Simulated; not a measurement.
TiAs, 2 atoms in the cell. It takes space group F-43m (No. 216, cubic). The conventional cell has a = 5.763 Å, b = 5.763 Å, c = 5.763 Å, α = 90.00°, β = 90.00°, γ = 90.00°. Around Ti (site symmetry -43m) lie 4 As at 2.50 Å. As (site symmetry -43m) is surrounded by 4 Ti at 2.50 Å. The cell was built by a generator and needn't be a form met in nature.

- Program: an electronic-structure code
- Task: band structure
- Functional: HSEsol
- Potentials or basis: built-in PAW
- Cutoff: 420 eV (not typed: the program's choice for these potentials)
- k mesh: 4 × 4 × 4
- Occupations: fermi-dirac, width 0.05 eV
- Spin: no spin polarisation
- Path: [["G", "X", "W", "K", "G", "L", "U", "W", "L", "K"], ["U", "X"]]
- Points for each segment of the path: 4

Hardware: 1 × NVIDIA H100 80GB HBM3 with 2 threads of AMD EPYC 7R13 Processor (Zen 3), on a shared host.

Problem. How long does it take, and how much memory?

Solution. Run time: 19 s on 1 × NVIDIA H100 80GB HBM3 with 2 threads of AMD EPYC 7R13 Processor (Zen 3) (shared host), peak memory 1.8 GiB. Counts: scf iterations 20, plane waves 941, k points 8, bands 20.
